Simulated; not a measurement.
A trial structure of ErTl₂Cl₂ was built thus: random cell by space group and Wyckoff sites (P4mm, No. 99). The dimensions are guesses.

Space group P4mm (No. 99). a = 5.116 Å, b = 5.116 Å, c = 6.722 Å, α = 90.00°, β = 90.00°, γ = 90.00°
```json
{"atom": "Er", "site": "1b", "symmetry": "4mm", "x": "0.5000", "y": "0.5000", "z": "0.0723"}
{"atom": "Tl", "site": "1a", "symmetry": "4mm", "x": "0.0000", "y": "0.0000", "z": "0.4186"}
{"atom": "Tl", "site": "1b", "symmetry": "4mm", "x": "0.5000", "y": "0.5000", "z": "0.5351"}
{"atom": "Cl", "site": "2c", "symmetry": "2mm.", "x": "0.5000", "y": "0.0000", "z": "0.3182"}
```

These are results of an electronic-structure code, DFT PBE, scalar-relativistic, plane waves, PAW, and for the lanthanide a 4f-in-core norm-conserving potential, not measurements. Cutoff 770 eV, Gaussian smearing, Γ-centred meshes. Cell and atoms relax first on a coarse mesh, the cell is then made exact in the group found at 0.06 to 0.08 Å, and last on a converged mesh; the steps can't lower the symmetry of their start. No spin polarisation.

A guess keeps its type if space group and coordination stay and the shape of the cell changes little (axis ratios within about 15 %, angles within 6°); the volume may change.

**Question.** Will the relaxed cell still be of the starting type?

**Answer.** It doesn't keep its type. The symmetry goes from P4mm (No. 99) to P4/mmm (No. 123). The volume per atom shrinks by 2.2 %, from 35.2 to 34.4 Å³. The shortest distance goes from 2.65 Å (Tl–Cl) to 2.57 Å (Er–Cl). Counting neighbours within 15 % of an atom's shortest distance, the start has Cl 4, Er 5, Tl 4/5 and the end Cl 2, Er 4, Tl 6/12. In detail, at the end Er has 4 Cl at 2.57 Å and 2 Tl at 3.27 Å; Tl on its first site has 4 Tl at 3.63 Å and 8 Cl at 4.15 Å; Cl has 2 Er at 2.57 Å, 4 Cl at 3.63 Å and 8 Tl at 4.15 Å; 1 more site not described.

```
CELL_PARAMETERS angstrom
5.13362 0.00000 0.00000
0.00000 5.13362 0.00000
0.00000 0.00000 6.53280
ATOMIC_POSITIONS crystal
Er 0.50000 0.50000 0.00000
Tl 0.00000 0.00000 0.50000
Tl 0.50000 0.50000 0.50000
Cl 0.50000 0.00000 0.00000
Cl 0.00000 0.50000 0.00000
```

The last run used a 6×6×6 mesh for its 5-atom cell and Gaussian smearing of 0.10 eV. The end has P4mm (No. 99) at a tolerance of 0.01 Å; the cell shown is made exact in the group found at 0.05 Å. These runs have no spin–orbit coupling, which can matter for Tl. An odd number of valence electrons (the lanthanide is held trivalent, its 4f shell in the core) allows no gap without spin; another valence of the lanthanide, a larger cell or a magnetic state could open one. A structure relaxed within its symmetry needn't be a true minimum. Another cell of the same search, in P-3m1, lies 104 meV/atom lower, so this cell isn't the stable form at this level.

The lanthanide is trivalent by construction, without f bands, f moments or other valences.

In counts of neighbours, a slash parts the counts of unlike sites.

Timing: 3 of the runs behind this (PBE cell relaxation; inputs of 5 atoms) needed 73 s to 5.9 min of wall time each, on one thread of Arm Neoverse V2. Launch command: `dft run input.yaml --threads 1 --pin off --max-ram 2816MiB --backend cpu --events-out ev --progress --plain --runs-dir out`. The hosts were shared, so the times are rough. The program was a development build.
